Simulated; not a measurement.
# Mo: from the start to rest

The start is Mo, derived from a known structure by exchanging atoms. Where does it settle when we relax cell and atoms at 5 GPa, and what is it like there?

Method: DFT, r2SCAN, no spin polarisation, plane waves, PAW.

### 1 The system as given

Cell: a = 2.810 Å, b = 2.817 Å, c = 2.821 Å, α = 109.39°, β = 109.52°, γ = 109.20°. Nearest neighbours (Å): Mo1: 8 Mo at 2.81 to 2.83.

Its coordinates follow in the input file.

It starts from an earlier solution of the starting cell (checkpoint.read).

### 2 The walk to rest

The input, input.yaml:

```yaml
crystal:
  lattice:
    - [-1.620358, 1.61991, 1.626858]
    - [1.627375, -1.618676, 1.632642]
    - [1.630858, 1.629177, -1.625625]
  atoms:
    - { symbol: Mo, position: [0.036582, 0.047569, 0.085132] }
kpoints:
  mp_grid: { grid: [8, 8, 8], shift: [0.0, 0.0, 0.0] }
magnetization:
  spin_polarized: false
scf:
  occupations: { method: fermi_dirac }
  lower_state_search: "off"
hamiltonian:
  pseudopotentials: { kind: paw }
  xc: r2scan
basis:
  ecutwfc: 500
  fft_grid_basis: typed
relax:
  max_steps: 80
  cell: { p_target: 5.0 }
  f_tol: 0.03
output:
  forces: true
  stress: true
  eigenvalues: true
  bader: true
  populations: true
  elf: true
  write_potential: true
  volumetric_format: npy
  dos:
    e_range: [-12, 8]
    de: 0.05
    projected: { site_lists: { Mo: [Mo] } }
  write_density: true
checkpoint:
  read: saved_state
```

On the command line:

```sh
> dft run input.yaml --threads 2 --pin off --max-ram 4096MiB --backend cpu --events-out ev --progress --plain --runs-dir out
```

**Question.** What will these runs give? Wanted: moves; largest move; cell; volume; pressure at the end; character.

The runs gave:

```
                                                 quantity                                                                         value
                                                    moves                                                                             4
                                             largest move                                                                        0.00 Å
                     space group (0.01 Å), before / after                                                                  C2/m / Im-3m
                                                     cell  a = 2.714 Å, b = 2.715 Å, c = 2.715 Å, α = 109.47°, β = 109.47°, γ = 109.47°
                                                   volume                                                       15.40 Å³/atom (-10.7 %)
                                      pressure at the end                                                                      4.97 GPa
                                                character                                                                         metal
density of states, mean within 0.25 eV of the Fermi level                                                          0.46 per eV per cell
```

In words: The volume shrank by 10.7 %, and the atoms end where they began within the cell. Within 0.01 Å the space group went from C2/m to Im-3m. Bands cross the Fermi level: a metal; within 0.25 eV of the Fermi level the density of states averages 0.46 per eV per cell, mostly Mo d (87 %).

Limits of this run: the k mesh is coarse for a cell without a gap.

The run behind this took 54 s of wall time on 2 threads of Arm Neoverse N1, with a peak memory of 0.42 GiB. The host was shared, so the time is rough. The program was a development build.
